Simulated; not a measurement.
## Mo₂C under strain — ⁹⁷Mo nuclear quadrupole resonance

Cell: a COD entry, relaxed with PBE at fixed cell and then changed (z stretched by 2 %, ions relaxed).

```yaml
crystal:
  lattice:
    - [4.73500, 0.00000, 0.00000]
    - [0.00000, 6.02500, 0.00000]
    - [0.00000, 0.00000, 5.31420]
  atoms:
    - { symbol: Mo, position: [0.24617, 0.12191, 0.07876] }
    - { symbol: Mo, position: [0.25383, 0.37809, 0.57876] }
    - { symbol: Mo, position: [0.74617, 0.37809, 0.92124] }
    - { symbol: Mo, position: [0.75383, 0.12191, 0.42124] }
    - { symbol: Mo, position: [0.75383, 0.87809, 0.92124] }
    - { symbol: Mo, position: [0.74617, 0.62191, 0.42124] }
    - { symbol: Mo, position: [0.25383, 0.62191, 0.07876] }
    - { symbol: Mo, position: [0.24617, 0.87809, 0.57876] }
    - { symbol: C, position: [0.00000, 0.37677, 0.25000] }
    - { symbol: C, position: [0.50000, 0.12323, 0.75000] }
    - { symbol: C, position: [0.00000, 0.62323, 0.75000] }
    - { symbol: C, position: [0.50000, 0.87677, 0.25000] }
```

Atom numbers follow the list; atoms alike are taken as one site, whose name carries the number of the first.

The numbers come from a DFT calculation (PBE, plane waves and PAW, scalar-relativistic, 420 eV cutoff, Γ-centred 9×7×9 k-points, Fermi–Dirac smearing 0.05 eV).

⁹⁷Mo: I = 5/2, Q = 255.0 mb (year-2017 value). Static lattice, zero field.

Problem. The simulated lines lie at 6.98, 10.6 MHz. What are |C_Q|, η and |V_zz| at Mo?

Solution. For I = 5/2 and η = 0 the lines are 3|C_Q|/20 and twice that; η pulls their ratio below 2. Here |C_Q| = 36.9 MHz, η = 0.52 and |V_zz| = 5.99 × 10²¹ V/m². The calculation gives V_zz negative; the lines don't show the sign. The site has 3 C at 2.11–2.13 Å.

The run finds no gap above 0.1 eV (a metal, or nearly one), so the gradients can move by 10 % or more with the k-mesh. Without spin–orbit coupling (the program notes it for Mo) the gradients can shift by some per cent, and by up to a factor of two, as the program warns.

The relaxation (3 steps) took 25 s of wall time (96 s of CPU time) and 1.3 GiB at its peak, on 4 threads of Intel Xeon 6975P-C (Granite Rapids) (x86_64; 16 cores open to the job, memory cap 8.0 GiB, no GPU), a shared host with a load of 0.1 a core.
